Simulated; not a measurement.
All numbers below come from DFT PBE, scalar-relativistic, plane waves, PAW. All cells share a 420 eV cutoff and Γ-centred k meshes spaced at most about 0.3 Å⁻¹ (about 0.25 or finer for metals, 2π included). No spin polarisation.

All energies are static (0 K, no zero-point motion).

Two relaxed structures of Zn2S:

A.

```cif
data_structure
_symmetry_space_group_name_H-M 'P3_121'
_symmetry_Int_Tables_number 152
_cell_length_a 6.6470
_cell_length_b 6.6470
_cell_length_c 6.3274
_cell_angle_alpha 90.000
_cell_angle_beta 90.000
_cell_angle_gamma 120.000
_cell_volume 242.11
loop_
_atom_site_label
_atom_site_type_symbol
_atom_site_symmetry_multiplicity
_atom_site_Wyckoff_symbol
_atom_site_fract_x
_atom_site_fract_y
_atom_site_fract_z
_atom_site_occupancy
Zn1 Zn 6 c 0.44364 0.33779 0.33860 1
S1 S 3 a 0.48509 0.00000 0.33333 1
```

B.

```cif
data_structure
_symmetry_space_group_name_H-M 'P-3m1'
_symmetry_Int_Tables_number 164
_cell_length_a 3.5179
_cell_length_b 3.5179
_cell_length_c 4.8581
_cell_angle_alpha 90.000
_cell_angle_beta 90.000
_cell_angle_gamma 120.000
_cell_volume 52.07
loop_
_atom_site_label
_atom_site_type_symbol
_atom_site_symmetry_multiplicity
_atom_site_Wyckoff_symbol
_atom_site_fract_x
_atom_site_fract_y
_atom_site_fract_z
_atom_site_occupancy
Zn1 Zn 2 d 0.33333 0.66667 0.30536 1
S1 S 1 a 0.00000 0.00000 0.00000 1
```

Problem. Which is lower in energy, and by how much?

Solution. They are level within the accuracy (4 meV/atom apart, with A the lower in these runs). A has space group P3_121 (No. 152), 26.9 Å³/atom and a gap of 1.33 eV on its mesh; B has the anti-cadmium iodide type, space group P-3m1 (No. 164), 17.4 Å³/atom and no gap. Counting S atoms around Zn (those within 1.25 times the shortest such distance or 1.15 times the sum of covalent radii), A has Zn 2 and B has Zn 3. In A, around Zn lie 2 S at 2.38–2.40 Å and 1 Zn at 2.38 Å; S is surrounded by 4 Zn at 2.38–2.40 Å. In B, around Zn lie 3 S at 2.52 Å and 3 Zn at 2.78 Å; around S lie 6 Zn at 2.52 Å. Both come from invented guesses.

For metals, differences of a few meV/atom aren't resolved. Kohn–Sham gaps at this level usually fall short of measured ones. Cells relaxed within their symmetry can be saddle points.

The near-degeneracy hides two quite different ways of accommodating formally monovalent zinc. In A, the short Zn–Zn contact of 2.38 Å fits a Zn₂²⁺ dumbbell: the one 4s electron left on each zinc pairs in a localised σ bond, which accounts naturally for the gap. In B, each zinc has three zinc neighbours at 2.78 Å, too many for ordinary two-electron bonds, so the same electrons are probably shared across the zinc double layer and the structure is metallic. B also gains more Zn–S contacts, but they are longer and individually weaker, so the two bonding schemes nearly balance.

The much smaller volume of B suggests that modest compression would favour it. Dispersion, absent from plain PBE, would probably act in the same direction, so the ordering shouldn't be taken as a firm ground-state assignment. Nor does the comparison show that Zn₂S can exist as a compound: zinc(I) typically disproportionates, and the decisive competitor, ZnS plus zinc metal, isn't considered here.
